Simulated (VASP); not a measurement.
# InGaAs2 (Ima2) in VASP: notebook, part 2 of 2

VASP 6.6.1. Earlier steps stand in the parts before.

## Step 3: Relaxation of cell and atoms, PBEsol

Contents of INCAR:

```
SYSTEM = InGaAs2
PREC     = Accurate       ! precision mode
ENCUT    = 520            ! plane-wave cutoff, eV
EDIFF    = 1E-6           ! SCF threshold, eV
ISMEAR   = 0              ! smearing method
SIGMA    = 0.03           ! smearing width, eV
LREAL    = .False.        ! projectors in reciprocal space
LASPH    = .True.         ! aspherical terms in the spheres
NELM     = 100            ! most SCF steps
ALGO     = Fast           ! electronic algorithm
ISIF     = 3              ! what is computed and relaxed
LWAVE    = .False.        ! write WAVECAR
LCHARG   = .False.        ! write CHGCAR
GGA      = PS             ! functional
IBRION   = 2              ! ionic algorithm
NSW      = 40             ! ionic steps
EDIFFG   = -0.005         ! ionic threshold
```

Contents of KPOINTS:

```
Automatic mesh
0
Gamma
  4 4 4
  0 0 0
```

Contents of POSCAR:

```
InGaAs2
1.0
    0.0000000000      5.8600000000      5.8600000000
    5.8600000000      0.0000000000      5.8600000000
    5.8600000000      5.8600000000      0.0000000000
In Ga As
4 4 8
Direct
    0.0000000000      0.0000000000      0.0000000000
    0.0000000000      0.5000000000      0.0000000000
    0.5000000000      0.0000000000      0.0000000000
    0.5000000000      0.5000000000      0.5000000000
    0.0000000000      0.0000000000      0.5000000000
    0.0000000000      0.5000000000      0.5000000000
    0.5000000000      0.0000000000      0.5000000000
    0.5000000000      0.5000000000      0.0000000000
    0.1250000000      0.1250000000      0.1250000000
    0.1250000000      0.1250000000      0.6250000000
    0.1250000000      0.6250000000      0.1250000000
    0.1250000000      0.6250000000      0.6250000000
    0.6250000000      0.1250000000      0.1250000000
    0.6250000000      0.1250000000      0.6250000000
    0.6250000000      0.6250000000      0.1250000000
    0.6250000000      0.6250000000      0.6250000000
```

Potentials or basis: VASP PAW PBE potentials, release 64 (In_d, Ga_d, As).

Launch:

```bash
$ cat potpaw_PBE.64/In_d/POTCAR potpaw_PBE.64/Ga_d/POTCAR potpaw_PBE.64/As/POTCAR > POTCAR
$ mpirun -np 1 vasp_std > vasp.out
```

OUTCAR:

```text
SYSTEM = InGaAs2
   PREC = Accurate
   ENCUT = 520
   EDIFF = 1E-6
   ISMEAR = 0
   LREAL = .False.
   LASPH = .True.
   NELM = 100
   ISIF = 3
   GGA = PS
   IBRION = 2
   NSW = 40
   EDIFFG = -0.005

 ion  position               nearest neighbor table
   1  0.000  0.000  0.000-   9 2.54  10 2.54  11 2.54  13 2.54
   2  0.000  0.500  0.000-   9 2.54  11 2.54  12 2.54  15 2.54
   3  0.500  0.000  0.000-   9 2.54  13 2.54  14 2.54  15 2.54
   4  0.500  0.500  0.500-  12 2.54  14 2.54  15 2.54  16 2.54
   5  0.000  0.000  0.500-   9 2.54  10 2.54  12 2.54  14 2.54
   6  0.000  0.500  0.500-  10 2.54  11 2.54  12 2.54  16 2.54
[... 8 lines left out ...]
  15  0.625  0.625  0.125-   2 2.54   3 2.54   4 2.54   8 2.54
  16  0.625  0.625  0.625-   4 2.54   6 2.54   7 2.54   8 2.54

  LATTYP: Found a face centered cubic cell.
 ALAT       =    11.7200000000

  Lattice vectors:

 A1 = (   0.0000000000,   5.8600000000,   5.8600000000)
 A2 = (   5.8600000000,   0.0000000000,   5.8600000000)
 A3 = (   5.8600000000,   5.8600000000,   0.0000000000)

Analysis of symmetry for initial positions (statically):
=====================================================================
 Subroutine PRICEL returns:
 Original cell was already a primitive cell.

 Routine SETGRP: Setting up the symmetry group for a
 face centered cubic supercell.

 Subroutine GETGRP returns: Found  4 space group operations
 (whereof  2 operations were pure point group operations)
 out of a pool of 48 trial point group operations.

The static configuration has the point symmetry C_1h.
 The point group associated with its full space group is C_2v.

Analysis of symmetry for dynamics (positions and initial velocities):
=====================================================================
 Subroutine PRICEL returns:
 Original cell was already a primitive cell.

 Routine SETGRP: Setting up the symmetry group for a
 face centered cubic supercell.

 Subroutine GETGRP returns: Found  4 space group operations
 (whereof  2 operations were pure point group operations)
 out of a pool of 48 trial point group operations.

The dynamic configuration has the point symmetry C_1h.
 The point group associated with its full space group is C_2v.

 Subroutine INISYM returns: Found  4 space group operations
 (whereof  2 operations are pure point group operations),
 and found     1 'primitive' translations

----------------------------------------------------------------------------------------

                                     Primitive cell

  volume of cell :     402.4601

  direct lattice vectors                    reciprocal lattice vectors
     0.000000000  5.860000000  5.860000000    -0.085324232  0.085324232  0.085324232
     5.860000000  0.000000000  5.860000000     0.085324232 -0.085324232  0.085324232
     5.860000000  5.860000000  0.000000000     0.085324232  0.085324232 -0.085324232

  length of vectors
     8.287291476  8.287291476  8.287291476     0.147785905  0.147785905  0.147785905

  position of ions in fractional coordinates (direct lattice)
     0.000000000  0.000000000  0.000000000
     0.000000000  0.500000000  0.000000000
     0.500000000  0.000000000  0.000000000
     0.500000000  0.500000000  0.500000000
     0.000000000  0.000000000  0.500000000
     0.000000000  0.500000000  0.500000000
[... 92 lines left out ...]
   ENCUT  =  520.0 eV  38.22 Ry    6.18 a.u.  15.41 15.41 15.41*2*pi/ulx,y,z
   NELM   =    100;   NELMIN=  2; NELMDL= -5     # of ELM steps
   EDIFF  = 0.1E-05   stopping-criterion for ELM
   LREAL  =      F    real-space projection
   EDIFFG = -.5E-02   stopping-criterion for IOM
   NSW    =     40    number of steps for IOM
   IBRION =      2    ionic relax: 0-MD 1-quasi-New 2-CG
   NFREE  =      1    steps in history (QN), initial steepest desc. (CG)
   ISIF   =      3    stress and relaxation
   ISYM   =      2    0-nonsym 1-usesym 2-fastsym
   POTIM  = 0.5000    time-step for ionic-motion
   TEBEG  =    0.0;   TEEND  =   0.0 temperature during run
   PSTRESS=    0.0 pullay stress
   NELECT =     144.0000    total number of electrons
   NUPDOWN=      -1.0000    fix difference up-down
   EMIN   =  10.00;   EMAX   =-10.00  energy-range for DOS
   EFERMI =   0.00;   METHOD = LEGACY
   ISMEAR =     0;   SIGMA  =   0.03  broadening in eV -4-tet -1-fermi 0-gaus
   EFERMI_NEDOS =   21; number of points for ismear=-14 and -15
   IALGO  =     68    algorithm
   IMIX   =      4    mixing-type and parameters
     AMIX     =   0.40;   BMIX     =  1.00
     AMIX_MAG =   1.60;   BMIX_MAG =  1.00
  volume/ion in A,a.u.               =      25.15       169.75
  Fermi-wavevector in a.u.,A,eV,Ry     =   1.162219  2.196276 18.378117  1.350753
  Thomas-Fermi vector in A             =   2.298783
   LORBIT       =      0    0 simple, 1 ext, 2 COOP (PROOUT), +10 PAW based schemes
   GGA     = PS    functional components
   LHFCALC =     F    Hartree Fock is set to
   AEXX    =    0.0000 exact exchange contribution
   IVDW    =     0    specifies the selected vdW correction
   LEPSILON=     F    determine dielectric tensor
   LRPA    =     F    only Hartree local field effects (RPA)
 conjugate gradient relaxation of ions
 non-spin polarized calculation
 RMM-DIIS sequential band-by-band and
 Gauss-broadening in eV      SIGMA  =   0.03
  energy-cutoff  :      520.00
  volume of cell :      402.46
 maximum number of plane-waves:     10882
 NGX is ok and might be reduce to    64
   NGX = 31   NGY = 31   NGZ = 31

--------------------------------------- Ionic step        1  -------------------------------------------

 number of electron     144.0000013 magnetization

 Free energy of the ion-electron system (eV)
  ---------------------------------------------------
  ext. energy  EPLUGINS =         0.00000000
  ---------------------------------------------------
  free energy    TOTEN  =       -69.33557119 eV

  energy without entropy =      -69.33485101  energy(sigma->0) =      -69.33521110

------------------------ aborting loop because EDIFF is reached ----------------------------------------

  FORCE on cell =-STRESS in cart. coord.  units (eV):
  Direction    XX          YY          ZZ          XY          YZ          ZX
  --------------------------------------------------------------------------------------
  -------------------------------------------------------------------------------------
  Total        3.6073494      3.6073494      3.6767945     -0.0364611     -0.0000000      0.0000000
  in kB       14.3607111     14.3607111     14.6371694     -0.1451500     -0.0000000      0.0000000
  external PRESSURE =      14.4528639 kB  Pullay stress =       0.0000000 kB
[... 131 lines left out ...]
  FREE ENERGIE OF THE ION-ELECTRON SYSTEM (eV)
  ---------------------------------------------------
  free  energy   TOTEN  =       -69.7958388802 eV

  energy  without entropy=      -69.7952421709  energy(sigma->0) =      -69.79554053

[... ionic steps 4 to 13 ...]

--------------------------------------- Ionic step       14  -------------------------------------------

 number of electron     144.0000045 magnetization

------------------------ aborting loop because EDIFF is reached ----------------------------------------
[... 95 lines left out ...]
--------------------------------------- Ionic step       16  -------------------------------------------

 number of electron     144.0000044 magnetization

 Free energy of the ion-electron system (eV)
  ---------------------------------------------------
  ext. energy  EPLUGINS =         0.00000000
  ---------------------------------------------------
  free energy    TOTEN  =       -69.90213590 eV

  energy without entropy =      -69.90167133  energy(sigma->0) =      -69.90190361

 E-fermi :   4.0372     XC(G=0):  -9.4577

 val. band max:        4.0263646574   @ k =   0.0000   0.0000   0.0000
 cond. band min:       4.0479880655   @ k =   0.0000   0.0000   0.0000
 fundamental gap:      0.0216234080
 Fermi energy:         4.0371769864

 k-point     1 :       0.0000    0.0000    0.0000
  band No.  band energies     occupation
      1     -10.8517      2.00000
      2     -10.8515      2.00000
      3     -10.8492      2.00000
      4     -10.8383      2.00000
      5     -10.8183      2.00000
      6     -10.8059      2.00000
[... 1555 lines left out ...]
     83       7.5178      0.00000
     84       7.5178      0.00000
 [bands above 84 left out]

------------------------ aborting loop because EDIFF is reached ----------------------------------------

  FORCE on cell =-STRESS in cart. coord.  units (eV):
  Direction    XX          YY          ZZ          XY          YZ          ZX
  --------------------------------------------------------------------------------------
  -------------------------------------------------------------------------------------
  Total        0.0249774      0.0249774      0.0031642      0.0258263      0.0000000      0.0000000
  in kB        0.0983571      0.0983571      0.0124600      0.1017001      0.0000000      0.0000000
  external PRESSURE =       0.0697248 kB  Pullay stress =       0.0000000 kB
[... 31 lines left out ...]
  FREE ENERGIE OF THE ION-ELECTRON SYSTEM (eV)
  ---------------------------------------------------
  free  energy   TOTEN  =       -69.9021358955 eV

  energy  without entropy=      -69.9016713321  energy(sigma->0) =      -69.90190361

 reached required accuracy - stopping structural energy minimisation
```

Run time: 2 h. Hardware: 1 thread of Intel Xeon 6975P-C (Granite Rapids), shared host; peak memory 0.93 GiB.

Results:

- Free energy: -69.9021 eV
- Relaxed volume: 25.43 Å³/atom
- Relaxed cell: a = 8.314 Å, b = 8.314 Å, c = 8.328 Å, α = 59.94°, β = 59.94°, γ = 60.04°
- Space group after relaxing (to 0.05 Å): Ima2 (No. 46)
- Energy gained by relaxing: 35.4 meV/atom
- Ionic steps: 16
- Pressure after relaxing: 0.0 GPa
- Largest force after relaxing: 0.004 eV/Å
- Band gap on the k mesh: 0.02 eV, direct

Forces in eV/Å, atoms in the order of the input:
```
In   0.000  0.000  0.003
In   0.000  0.000 -0.002
In   0.000  0.000 -0.002
In   0.000  0.000  0.003
Ga   0.003  0.003  0.001
Ga   0.000  0.000 -0.004
Ga   0.000  0.000 -0.004
Ga  -0.003 -0.003  0.001
As   0.003  0.003  0.001
As   0.000  0.000  0.001
As   0.002  0.000  0.000
As  -0.002  0.000  0.000
As   0.000  0.002  0.000
As   0.000 -0.002  0.000
As  -0.003 -0.003  0.001
As   0.000  0.000  0.001
```

The path:
```tsv
step	energy change (eV)	largest force (eV/Å)	pressure (GPa)	volume (Å³)
1	0.0000	1.3607	1.45	402.46
2	-0.4399	0.5332	-1.04	415.82
3	-0.4603	0.3643	-1.60	419.46
4	-0.5628	0.1178	0.07	406.60
5	-0.5630	0.1237	0.00	407.00
6	-0.5659	0.0473	-0.44	406.91
7	-0.5662	0.0442	0.01	406.83
8	-0.5663	0.0350	0.10	406.85
9	-0.5660	0.0224	-0.12	407.89
10	-0.5664	0.0247	-0.11	407.18
11	-0.5664	0.0278	0.00	407.09
12	-0.5664	0.0260	-0.03	407.13
13	-0.5665	0.0087	-0.04	406.98
14	-0.5665	0.0064	-0.01	406.99
15	-0.5666	0.0051	0.04	406.83
16	-0.5666	0.0039	0.01	406.87
```

Final structure:
```
CELL_PARAMETERS angstrom
0.00313 5.88587 5.87219
5.88587 0.00313 5.87219
5.88901 5.88901 0.00000
ATOMIC_POSITIONS crystal
In 0.99997 0.99997 0.99896
In 0.00074 0.50074 0.99926
In 0.50074 0.00074 0.99926
In 0.49997 0.49997 0.50109
Ga 0.99986 0.99986 0.50037
Ga 0.00010 0.50010 0.49990
Ga 0.50010 0.00010 0.49990
Ga 0.49986 0.49986 0.99991
As 0.11964 0.11964 0.14077
As 0.12957 0.12957 0.61112
As 0.13492 0.61520 0.13484
As 0.11520 0.63492 0.61504
As 0.61520 0.13492 0.13484
As 0.63492 0.11520 0.61504
As 0.61964 0.61964 0.11995
As 0.62957 0.62957 0.62974
```

Caveat: the PAW data sets were made with another functional, which shifts forces and pressure a little; spin-orbit coupling is left out, which moves the levels of the heavy elements. A hybrid or GW would open this gap; PBEsol tends to underestimate it.
